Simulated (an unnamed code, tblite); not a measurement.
TiO2: GFN2-xTB, run from Python

These are simulated results from tblite 0.8.0, not measurements. The cell was built from a prototype and was relaxed with r2SCAN in plane waves (unnamed code). It may be hypothetical. It is a single sheet, repeated along a and b, with vacuum along c. All runs are without spin polarisation.

In-plane lattice: a = 2.973 Å, b = 2.973 Å, γ = 120.0°; thickness between the outer nuclei 1.91 Å. Around Ti lie 6 O at 1.96 Å and 6 Ti at 2.97 Å; around O lie 3 Ti at 1.96 Å.

tblite solves periodic systems at the zone centre alone, so the script builds a cluster of 4×4×1 conventional cells (48 atoms), which folds in a coarse mesh of k points.

Input script:

```python
import json
from ase import Atoms
from ase.build import make_supercell
from ase.units import Bohr, GPa, Hartree
from tblite.interface import Calculator

atoms = Atoms(['Ti', 'O', 'O'],
              cell=[[2.97258613, 0.0, 0.0], [-1.48629307, 2.57433511, 0.0], [0.0, 0.0, 28.95891084]],
              scaled_positions=[[0.0, 0.0, 0.310785169], [0.333333333, 0.666666667, 0.343767206], [0.666666667, 0.333333333, 0.277803132]],
              pbc=True)
cluster = make_supercell(atoms, [[4, 0, 0], [0, 4, 0], [0, 0, 1]])
calc = Calculator('GFN2-xTB', cluster.numbers, cluster.positions / Bohr, lattice=cluster.cell[:] / Bohr, periodic=cluster.pbc)
calc.set('temperature', 0.02 / Hartree)
calc.set('max-iter', 150)
res = calc.singlepoint()
levels = res.get('orbital-energies') * Hartree
nv = round(res.get('orbital-occupations').sum() / 2)
cells = len(cluster) // len(atoms)
out = {'energy_per_cell': res.get('energy') * Hartree / cells, 'homo': levels[nv - 1], 'lumo': levels[nv],
       'stress': (-res.get('virial') * Hartree / cluster.get_volume() / GPa).tolist(), 'charges': res.get('charges')[:len(atoms)].tolist(), 'electrons': 2 * nv / cells}
json.dump(out, open('results.json', 'w'))
for key, value in out.items():
    print(key, value)
```

Command: `python run.py`.

What it printed:

```
------------------------------------------------------------
  cycle        total energy    energy error   density error
------------------------------------------------------------
      1     -153.8470704872  -1.5416380E+02   6.2319416E-01
      2     -157.5622585951  -3.7151881E+00   4.1688699E-01
      3     -157.8394961522  -2.7723756E-01   1.9927429E-01
      4     -157.4956651944   3.4383096E-01   1.6685480E-01
      5     -158.0633837225  -5.6771853E-01   8.3853801E-03
      6     -158.0640071328  -6.2341031E-04   4.1910298E-03
      7     -158.0642825900  -2.7545723E-04   9.8951807E-04
      8     -158.0642955014  -1.2911395E-05   4.9654616E-04
      9     -158.0642992612  -3.7597632E-06   1.6425789E-04
     10     -158.0642996523  -3.9113880E-07   6.7032152E-05
     11     -158.0642997277  -7.5370053E-08   1.3828137E-05
------------------------------------------------------------

energy_per_cell -268.8217922850446
homo -13.28131846655571
lumo -10.684308321331809
stress [[-0.555902753784451, -9.265066630206877e-05, 7.853742144212288e-08], [-9.265066630206828e-05, -0.5560098172502925, -3.098642413919336e-08], [7.853742143314209e-08, -3.098642414027023e-08, -0.4190935417489425]]
charges [1.4173564743702194, -0.708677667949221, -0.7086776679489097]
electrons 16.0
```

The cycle table is in hartree for the whole cluster, and the lines after it are in eV (the energy for one cell). The printed stress is in GPa and positive in compression, and the pressure is its mean diagonal, here averaged over the vacuum too.

GFN2-xTB gives a gap of 2.60 eV. On the same cell, plane-wave PBE (unnamed code, 12×12×1 k points and the special points) gives a gap of 2.76 eV and r2SCAN a gap of 3.14 eV; on shared hosts these took about 6.2 and 18 core-seconds on the 3-atom cell. Semilocal gaps usually lie below measured ones. xTB was fitted to molecules, so gaps, charges and pressures of solids can be far off, and the gap also depends on the size of the cluster.

xTB was fitted mostly to molecules, and a small cluster samples few k points, so gaps, pressures and kinks along a curve can be far from a solid's.
